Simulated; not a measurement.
**5 guesses for ZrNbTe₃ and where they end**

Method: DFT PBE, scalar-relativistic, plane waves, PAW. All cells share a 420 eV cutoff and Γ-centred k meshes spaced at most about 0.3 Å⁻¹ (about 0.25 or finer for metals, 2π included). Collinear spin in cells that started with moments and kept them past the coarse steps, no spin elsewhere.

Each guess was relaxed in cell and atoms at zero pressure, within the symmetry of its start. All energies are static (0 K, no zero-point motion). Coordination counts Te atoms around Nb and Zr (those within 1.25 times the shortest such distance or 1.15 times the sum of covalent radii; a plus sign parts nearer from farther groups; the shortest distance is added where it is long for a bond).

```tsv
guess	made from	start group	V start (Å³/atom)	end group	V end (Å³/atom)	coordination at the end	gap on mesh (eV)	largest moment (μB)	E over the lowest end (meV/atom)
1	random cell	R-3m	32.9	R-3m	32.2	Zr 6, Nb 6	0	2.8	525
2	KNbO3 type	Pm-3m	22.5	?	?	?	?	?	?
3	KMgH3 type	Pm-3m	22.7	Pm-3m (cubic perovskite)	34.0	Zr 6, Nb 12 from 3.9 Å	0	3.2	558
4	random cell	P-62m	29.7	P-62m	34.2	Zr 6, Nb 12 from 3.9 Å	0	0.8	863
5	RbNbO3 type	P4mm	22.1	P4mm	39.1	Zr 1+4, Nb 4	0	1.7	0
```

Guess 2 as it starts:

```
CELL_PARAMETERS angstrom
4.82584 0.00000 0.00000
0.00000 4.82584 0.00000
0.00000 0.00000 4.82584
ATOMIC_POSITIONS crystal
Zr 0.00000 0.00000 0.00000
Nb 0.50000 0.50000 0.50000
Te 0.00000 0.50000 0.50000
Te 0.50000 0.00000 0.50000
Te 0.50000 0.50000 0.00000
```

Q: Fill in the missing row: what does this guess relax into, and where does it rank?

A: It ends in the cubic perovskite type, space group Pm-3m (No. 221), with a = 5.381 Å, 31.2 Å³/atom and no gap, with moments up to 1.7 μB. It lies 0.47 eV/atom over the lowest end, above guess 5 and below guess 1. Counting Te atoms around Nb and Zr, this end has Zr 12 from 3.8 Å, Nb 6 and the lowest (guess 5) has Zr 1+4, Nb 4.

```xyz
5
Lattice="5.3812 0.0000 0.0000 0.0000 5.3812 0.0000 0.0000 0.0000 5.3812" Properties=species:S:1:pos:R:3 pbc="T T T"
Zr    0.0000    0.0000    0.0000
Nb    2.6906    2.6906    2.6906
Te    0.0000    2.6906    2.6906
Te    2.6906    0.0000    2.6906
Te    2.6906    2.6906    0.0000
```

The zero of energy is the elements' standard structures at the same level; no fitted shifts are applied.

Q: Is the lowest end bound against the elements?

A: Too close to call: its formation energy is −0.03 eV/atom. The formation energy is too near zero to say whether this cell lies below the elements.

Weakly bound directions are ill-defined at this level, which has no dispersion term (P4mm), and this can change margins and order among such cells. These runs have no spin–orbit coupling, which can matter for Te. The reference form of Te is held partly by dispersion forces, which this level lacks. The magnetic state reached may not be the lowest. Cells relaxed within their symmetry can be saddle points. A lower structure may well exist outside this small set. Some types were kept out of the candidates beforehand, so the set may lack a known form.

Timing: 5 of the runs behind this (PBE cell relaxation; inputs of 5 atoms) took 55 s to 2.8 min of wall time each (median 75 s), on one thread of AMD EPYC 9R45 (Zen 5). Launch command: `dft run input.yaml --threads 1 --pin off --max-ram 2560MiB --backend cpu --events-out ev --progress --plain --runs-dir out`. The hosts were shared, so the times are rough. The program was a development build.
